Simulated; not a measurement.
A trial cell of Al3GaSb4, before relaxation:

```
CELL_PARAMETERS angstrom
4.03484 0.00000 0.00000
0.00000 4.03484 0.00000
0.00000 0.00000 11.41224
ATOMIC_POSITIONS crystal
Al 0.00000 0.00000 0.00000
Al 0.50000 0.50000 0.25000
Al 0.50000 0.50000 0.75000
Ga 0.00000 0.00000 0.50000
Sb 0.50000 0.00000 0.12500
Sb 0.00000 0.50000 0.37500
Sb 0.50000 0.00000 0.62500
Sb 0.00000 0.50000 0.87500
```

Computed with DFT PBE, scalar-relativistic, plane waves, PAW. Cutoff 420 eV, Gaussian smearing, Γ-centred meshes. Cell and atoms relax first on a coarse mesh and then on a converged one. In between, the cell is made exact in the group found at 0.06 Å. The steps can't lower the symmetry of their start. No spin polarisation.

A guess keeps its type if space group and coordination stay and the shape of the cell changes little (axis ratios within about 15 %, angles within 6°); the volume may change.

Question: Does it keep its structure type, or change into something else?

Answer: It keeps its type. The symmetry stays P-4m2 (No. 115). The volume per atom grows by 29.7 %, from 23.2 to 30.1 Å³. The shortest distance goes from 2.47 Å (Al–Sb and Ga–Sb) to 2.69 Å (Al–Sb and Ga–Sb). The ratio c/a of the conventional cell changes by a factor of 1.00. Counting neighbours within 15 % of an atom's shortest distance, the start has Al 4, Ga 4, Sb 4 and the end Al 4, Ga 4, Sb 4.

The last run used a 6×6×4 mesh (in the run's order of axes) for its 8-atom cell and Gaussian smearing of 0.02 eV. These runs have no spin–orbit coupling, which can matter for Sb. A structure relaxed within its symmetry needn't be a true minimum.

Wall time of the runs with 8 atoms in the input, where recorded: PBE single point, 8.7 s; PBE cell relaxation (2 runs), 74 s to 2 min each. They ran on one thread of Intel Xeon Platinum 8259CL (Skylake/Cascade Lake). Launch command: `dft run input.yaml --threads 1 --pin off --max-ram 2560MiB --backend cpu --events-out ev --progress --plain --runs-dir out`. The times give a sense of scale, and aren't a controlled comparison. The hosts were shared, so the times are rough. The program was a development build.
